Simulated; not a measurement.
Computed with DFT PBE, scalar-relativistic, plane waves, PAW. All cells share a 420 eV cutoff and Γ-centred k meshes spaced at most about 0.3 Å⁻¹ (2π included). No spin polarisation in the final relaxations.

All energies are static (0 K, no zero-point motion).

Compare these two cells of AlH₃, each relaxed at this level.

1.

```xyz
16
Lattice="5.5304 0.0000 0.0000 0.0000 5.5304 0.0000 0.0000 0.0000 5.5304" Properties=species:S:1:pos:R:3 pbc="T T T"
Al    4.8391    0.6913    3.4565
Al    2.0739    2.0739    2.0739
Al    0.6913    3.4565    4.8391
Al    3.4565    4.8391    0.6913
H     3.4565    1.6373    3.0199
H     0.6913    1.1279    2.5105
H     0.2547    4.8391    3.8931
H     5.2757    2.0739    4.4025
H     4.4025    5.2757    2.0739
H     3.8931    0.2547    4.8391
H     1.1279    2.5105    0.6913
H     1.6373    3.0199    3.4565
H     2.5105    0.6913    1.1279
H     3.0199    3.4565    1.6373
H     4.8391    3.8931    0.2547
H     2.0739    4.4025    5.2757
```

2.

```xyz
16
Lattice="5.2731 0.0000 0.0000 0.0000 5.2731 0.0000 0.0000 0.0000 5.2731" Properties=species:S:1:pos:R:3 pbc="T T T"
Al    1.8258    3.4473    0.8107
Al    4.4624    4.4624    4.4624
Al    3.4473    0.8107    1.8258
Al    0.8107    1.8258    3.4473
H     0.1985    3.9912    0.5169
H     2.8351    3.9185    4.7562
H     3.1534    2.4380    1.2819
H     2.1197    5.0746    1.3546
H     1.3546    2.1197    5.0746
H     1.2819    3.1534    2.4380
H     3.9185    4.7562    2.8351
H     3.9912    0.5169    0.1985
H     4.7562    2.8351    3.9185
H     0.5169    0.1985    3.9912
H     2.4380    1.2819    3.1534
H     5.0746    1.3546    2.1197
```

Task: Which is lower in energy, and by how much?

Result: Cell 2 is lower, by 9 meV/atom. Cell 1 has space group P4_132 (No. 213), 10.6 Å³/atom and a gap of 3.49 eV on its mesh; cell 2 has space group P2_13 (No. 198), 9.2 Å³/atom and a gap of 3.43 eV. The denser one is the lower, and pressure would at first widen the difference. Even the lower one lies +0.05 eV/atom against the reference forms of the elements (uncorrected), a margin that errors in the energy of the gaseous reference can exceed. In cell 1, around Al lie 6 H at 1.73 Å; H is surrounded by 2 Al at 1.73 Å. In cell 2, Al is surrounded by 6 H at 1.73–1.74 Å; around H lie 2 Al at 1.73–1.74 Å. Both come from invented guesses. The part of the Crystallography Open Database at hand lists AlH3 in space groups No. 58, 167; no cell shown has one of them.

Kohn–Sham gaps at this level usually fall short of measured ones. With hydrogen, zero-point motion can shift such differences by 10 meV/atom or more. Cells relaxed within their symmetry can be saddle points. The P2_13 cell of AlH3 came from shaking the P4_132 one.

Of two of the runs behind this (PBE cell relaxation; inputs of 16 atoms), the shorter took 13 s of wall time and the longer 14 s, on one thread of Arm Neoverse V1. Launch command: `dft run input.yaml --threads 1 --pin off --max-ram 2560MiB --backend cpu --events-out ev --progress --plain --runs-dir out`. The hosts were shared, so the times are rough. The program was a development build.
